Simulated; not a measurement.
The elements of this relaxed trial crystal are hidden behind letters.

```
lattice vectors (Å)
   3.6203   -2.1667    0.0000
   3.6203    2.1667    0.0000
  -1.5936    0.0000   20.5241
fractional positions
X 0.0885 0.0499 0.3343
X 0.9501 0.9115 0.6657
X 0.0359 0.9641 0.0000
X 0.0709 0.0012 0.1671
X 0.9988 0.9291 0.8329
Z 0.7431 0.2569 0.5000
Q 0.4186 0.3561 0.2506
Q 0.2573 0.2796 0.5834
Q 0.3521 0.2794 0.9164
Q 0.7204 0.7427 0.4166
Q 0.6439 0.5814 0.7494
Q 0.7206 0.6479 0.0836
```

These are results of DFT PBE, scalar-relativistic, plane waves, PAW, not measurements. Settings of the last relaxation (12-atom cell): 420 eV, 8×8×2 k points, Gaussian smearing of 0.02 eV, no spin polarisation.

```
Space group                               : C2 (No. 5)
Conventional cell                         : a = 7.241 Å, b = 4.333 Å, c = 20.586 Å, β = 94.4°
Volume per atom                           : 26.83 Å³
Density                                   : 4.91 g/cm³
Energy over the elements                  : −0.731 eV/atom
Gap on the 8×8×2 mesh of the 12-atom cell : 0.92 eV
```

Energies are uncorrected and count from the elements' standard states at the same level.

Question: X is an s-block element of period 3, Z is a d-block element of period 4 and Q is a p-block element of period 5. Which elements are they?

Answer: X = Mg, Z = Zn, Q = Te, so the formula is Mg5ZnTe6. Density times volume gives a mean mass of 4.91 × 26.83/1.6605 = 79.3 u per atom, and this set has 79.4 u. Around Mg on a site of symmetry 1 lie 6 Te at 2.84–3.08 Å, 1 Mg at 3.43 Å and 1 Zn at 3.68 Å; Zn is surrounded by 4 Te at 2.71–2.72 Å and 2 Mg at 3.68 Å; Te on its first site has 6 Mg at 2.96–3.05 Å; 4 more sites not described. Other sets within the hints have nearly the same mass, so mass alone doesn't settle it; this one was computed.

Spin–orbit coupling, which can matter for Te, is left out. Kohn–Sham gaps at this level usually fall short of measured ones. The missing spin–orbit coupling can work the other way here. This cell was reached by moving the atoms of another relaxed cell at random and relaxing again, last within the group found; it had no such test of its own.

Wall times with 12 atoms in the input, where recorded: PBE single point, 31 s; PBE cell relaxation (2 runs), 71 s to 8.8 min each. They ran on one thread of Arm Neoverse V2. Launch command: `dft run input.yaml --threads 1 --pin off --max-ram 2560MiB --backend cpu --events-out ev --progress --plain --runs-dir out`. Each time covers all that its run computed. The hosts were shared with other jobs. The program was a development build.
